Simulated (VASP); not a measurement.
The system is SmO.

```
CELL_PARAMETERS angstrom
3.07984 0.00000 0.00000
0.00000 3.07984 0.00000
0.00000 0.00000 3.07984
ATOMIC_POSITIONS crystal
Sm 0.00000 0.00000 0.00000
O 0.50000 0.50000 0.50000
```

The cell comes from a database or a generator and needn't be the stable form of this composition.

```yaml
Program: VASP 6.6.1
Task: relaxation of cell and atoms
Functional: PBE
Potentials_or_basis: VASP PAW PBE potentials, release 64 (Sm_3, O), 4f in core
Cutoff: 900 eV
k_mesh: 7 × 7 × 7
Occupations: fermi-dirac, width 0.05 eV
Spin: collinear spin, ferromagnetic start
Starting_moments: "[5.0, 0.0] μB"
```

At the start: pressure -4.5 GPa; volume 14.61 Å³/atom.

Problem. Where does the relaxation end?

Solution. Over 3 steps the energy falls by 7.5 meV/atom and the volume is 14.09 Å³/atom (-3.5 %); space group Pm-3m (No. 221, to 0.05 Å); moment 0.00 μB per cell.

Step by step:
| step | energy change (eV) | largest force (eV/Å) | pressure (GPa) | volume (Å³) |
| --- | --- | --- | --- | --- |
| 1 | 0.0000 | 0.0000 | -4.51 | 29.21 |
| 2 | -0.0078 | 0.0000 | 3.51 | 27.51 |
| 3 | -0.0150 | 0.0000 | -0.01 | 28.18 |

Final structure:
```
CELL_PARAMETERS angstrom
3.04325 0.00000 0.00000
0.00000 3.04325 0.00000
0.00000 0.00000 3.04325
ATOMIC_POSITIONS crystal
Sm 0.00000 0.00000 0.00000
O 0.50000 0.50000 0.50000
```

Caveat: the magnetic or orbital state may not be the lowest.

The PBE cell relaxation behind this (2 atoms in its input) took 58 s on one MPI rank of AMD EPYC 9R14 (Zen 4). The command was `mpirun -np 1 vasp_std > vasp.out`. The host was shared, so the time is rough.
